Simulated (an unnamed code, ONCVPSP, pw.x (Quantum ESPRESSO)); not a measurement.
## pw.x on fcc O: one setting changed

Potential: optimised norm-conserving Vanderbilt (ONCV), ONCVPSP 4.0.1.1 (patched build), PBE; core [He], reference 2s2 2p2; waves: 2s: rc 0.78 bohr, ncon 3, nbas 7, qcut 10.1 1/bohr, 2 projectors, debl 3.8 Ha; 2p: rc 1.50 bohr, ncon 4, nbas 9, qcut 14.1 1/bohr, 2 projectors, debl 0.4 Ha; d scattering state at 0.04 Ha: rc 1.20 bohr, ncon 5, nbas 9, qcut 10.4 1/bohr, 1 projector; local part: polynomial inside 0.54 bohr (lpopt 1, dvloc0 -1 Ha); core correction: Teter function, fcfact 4, rcfact 1.35. In the p channel the program set the typed energies aside and used -1.589, 0.250 Ha.

The reference run (k-mesh 18³, cutoffs 130/520 Ry, Fermi–Dirac 0.01 Ry, mixing_beta 0.4, conv_thr 1e-9, no spin) gives -0.78 GPa at 8.041 Å³/atom, where all-electron LAPW gives 0.14 GPa. This run, with its own iteration cap, changes ecutrho/ecutwfc to 1.2, a wrong or extreme entry chosen on purpose.

```
&control
  calculation='scf', prefix='x', pseudo_dir='./', outdir='./tmp', tstress=.true., disk_io='none'
/
&system
  ibrav=0, nat=1, ntyp=1, ecutwfc=130, ecutrho=156, nbnd=10,
  occupations='smearing', smearing='fd', degauss=0.01
/
&electrons
  conv_thr=1e-09, mixing_beta=0.4, electron_maxstep=70
/
ATOMIC_SPECIES
O 1.0 O.UPF
CELL_PARAMETERS angstrom
  0.00000000 1.59010824 1.59010824
  1.59010824 0.00000000 1.59010824
  1.59010824 1.59010824 0.00000000
ATOMIC_POSITIONS crystal
O 0.0000 0.0000 0.0000
K_POINTS automatic
18 18 18 0 0 0
```

```bash
pw.x < O.scf.in > O.scf.out
```

Problem. How does the run end?

Solution. It converges in 9 iterations; the free energy moves by -211.3 meV/atom and the pressure by +16.92 GPa. Below 4 the density is truncated and F is no longer variational, so a small shift in one case is no licence.

```
Message from routine set_cutoff:
     ecutrho < 4*ecutwfc, are you sure?
     Message from routine setup:
     using ibrav=0 with symmetry is DISCOURAGED, use correct ibrav instead
     lattice parameter (alat)  =       4.2495  a.u.
     unit-cell volume          =      54.2634 (a.u.)^3
     number of electrons       =         6.00
     number of Kohn-Sham states=           10
     kinetic-energy cutoff     =     130.0000  Ry
     charge density cutoff     =     156.0000  Ry
     scf convergence threshold =      1.0E-09
     Exchange-correlation= PBE
     number of k points=   195  Fermi-Dirac smearing, width (Ry)=  0.0100
     Message from routine gk_sort:
     unexpected exit from do-loop
     Message from routine gk_sort:
     unexpected exit from do-loop
     Message from routine gk_sort:
     unexpected exit from do-loop
     Message from routine gk_sort:
     unexpected exit from do-loop
     Message from routine gk_sort:
     unexpected exit from do-loop
     Message from routine gk_sort:
     unexpected exit from do-loop
     [... 1 repeated lines left out ...]
     unexpected exit from do-loop
     [... 1 repeated lines left out ...]
     unexpected exit from do-loop
     [... 1 repeated lines left out ...]
     unexpected exit from do-loop
     [... 1 repeated lines left out ...]
     unexpected exit from do-loop
     [... 1 repeated lines left out ...]
     unexpected exit from do-loop
     [... 1 repeated lines left out ...]
     unexpected exit from do-loop
     [... 1 repeated lines left out ...]
     unexpected exit from do-loop
     [... 1 repeated lines left out ...]
     unexpected exit from do-loop
     [... 1 repeated lines left out ...]
     unexpected exit from do-loop
     [... 1 repeated lines left out ...]
     unexpected exit from do-loop
     [... 1 repeated lines left out ...]
     unexpected exit from do-loop
     [... 1 repeated lines left out ...]
     unexpected exit from do-loop
     [... 1 repeated lines left out ...]
     unexpected exit from do-loop
     [... 1 repeated lines left out ...]
     unexpected exit from do-loop
     [... 1 repeated lines left out ...]
     unexpected exit from do-loop
     [... 1 repeated lines left out ...]
     unexpected exit from do-loop
     [... 1 repeated lines left out ...]
     unexpected exit from do-loop
     [... 1 repeated lines left out ...]
     unexpected exit from do-loop
     [... 1 repeated lines left out ...]
     unexpected exit from do-loop
     [... 1 repeated lines left out ...]
     unexpected exit from do-loop
     [... 1 repeated lines left out ...]
     unexpected exit from do-loop
     [... 1 repeated lines left out ...]
     unexpected exit from do-loop
     [... 1 repeated lines left out ...]
     unexpected exit from do-loop
     [... 1 repeated lines left out ...]
     unexpected exit from do-loop
     [... 1 repeated lines left out ...]
     unexpected exit from do-loop
     [... 1 repeated lines left out ...]
     unexpected exit from do-loop
     [... 1 repeated lines left out ...]
     unexpected exit from do-loop
     [... 1 repeated lines left out ...]
     unexpected exit from do-loop
     [... 1 repeated lines left out ...]
     unexpected exit from do-loop
     [... 1 repeated lines left out ...]
     unexpected exit from do-loop
     [... 1 repeated lines left out ...]
     unexpected exit from do-loop
     [... 1 repeated lines left out ...]
     unexpected exit from do-loop
     [... 1 repeated lines left out ...]
     unexpected exit from do-loop
     [... 1 repeated lines left out ...]
     unexpected exit from do-loop
     [... 1 repeated lines left out ...]
     unexpected exit from do-loop
     [... 1 repeated lines left out ...]
     unexpected exit from do-loop
     [... 1 repeated lines left out ...]
     unexpected exit from do-loop
     [... 1 repeated lines left out ...]
     unexpected exit from do-loop
     [... 1 repeated lines left out ...]
     unexpected exit from do-loop
     [... 1 repeated lines left out ...]
     unexpected exit from do-loop
     [... 1 repeated lines left out ...]
     unexpected exit from do-loop
     [... 1 repeated lines left out ...]
     unexpected exit from do-loop
     [... 1 repeated lines left out ...]
     unexpected exit from do-loop
     [... 1 repeated lines left out ...]
     unexpected exit from do-loop
     [... 1 repeated lines left out ...]
     unexpected exit from do-loop
     [... 1 repeated lines left out ...]
     unexpected exit from do-loop
     [... 1 repeated lines left out ...]
     unexpected exit from do-loop
     [... 1 repeated lines left out ...]
     unexpected exit from do-loop
     [... 1 repeated lines left out ...]
     unexpected exit from do-loop
     [... 1 repeated lines left out ...]
     unexpected exit from do-loop
     [... 1 repeated lines left out ...]
     unexpected exit from do-loop
     [... 1 repeated lines left out ...]
     unexpected exit from do-loop
     [... 1 repeated lines left out ...]
     unexpected exit from do-loop
     [... 1 repeated lines left out ...]
     unexpected exit from do-loop
     [... 1 repeated lines left out ...]
     unexpected exit from do-loop
     [... 1 repeated lines left out ...]
     unexpected exit from do-loop
     [... 1 repeated lines left out ...]
     unexpected exit from do-loop
     [... 1 repeated lines left out ...]
     unexpected exit from do-loop
     [... 1 repeated lines left out ...]
     unexpected exit from do-loop
     [... 1 repeated lines left out ...]
     unexpected exit from do-loop
     [... 1 repeated lines left out ...]
     unexpected exit from do-loop
     [... 1 repeated lines left out ...]
     unexpected exit from do-loop
     [... 1 repeated lines left out ...]
     unexpected exit from do-loop
     [... 1 repeated lines left out ...]
     unexpected exit from do-loop
     iteration #  1     ecut=   130.00 Ry     beta= 0.40
     total energy              =     -32.37274617 Ry
     estimated scf accuracy    <       1.09863717 Ry
     iteration #  2     ecut=   130.00 Ry     beta= 0.40
     total energy              =     -32.41072884 Ry
     estimated scf accuracy    <       0.10202548 Ry
     iteration #  3     ecut=   130.00 Ry     beta= 0.40
     total energy              =     -32.43024382 Ry
     estimated scf accuracy    <       0.00010476 Ry
     iteration #  4     ecut=   130.00 Ry     beta= 0.40
     total energy              =     -32.43039139 Ry
     estimated scf accuracy    <       0.00007765 Ry
     iteration #  5     ecut=   130.00 Ry     beta= 0.40
     total energy              =     -32.43039433 Ry
     estimated scf accuracy    <       0.00000519 Ry
     iteration #  6     ecut=   130.00 Ry     beta= 0.40
     total energy              =     -32.43039475 Ry
     estimated scf accuracy    <       0.00000055 Ry
     iteration #  7     ecut=   130.00 Ry     beta= 0.40
     total energy              =     -32.43039484 Ry
     estimated scf accuracy    <       0.00000011 Ry
     iteration #  8     ecut=   130.00 Ry     beta= 0.40
     total energy              =     -32.43039488 Ry
     estimated scf accuracy    <          3.8E-09 Ry
     iteration #  9     ecut=   130.00 Ry     beta= 0.40
     the Fermi energy is     4.6804 ev
!    total energy              =     -32.43039488 Ry
     estimated scf accuracy    <          5.6E-11 Ry
     smearing contrib. (-TS)   =      -0.00566586 Ry
     The total energy is F=E-TS. E is the sum of the following terms:
     one-electron contribution =      -2.44029131 Ry
     hartree contribution      =       4.98675854 Ry
     xc contribution           =      -7.50659953 Ry
     ewald contribution        =     -27.46459671 Ry
     convergence has been achieved in   9 iterations
          total   stress  (Ry/bohr**3)                   (kbar)     P=      161.40
     Message from routine punch:
     Nothing written, as per user request (disk_io='none')
```

The run took about 12 s on one core of a shared host (Neoverse-V2, 64 threads, 251 GiB, load 31).

Quantum ESPRESSO was version 7.5.
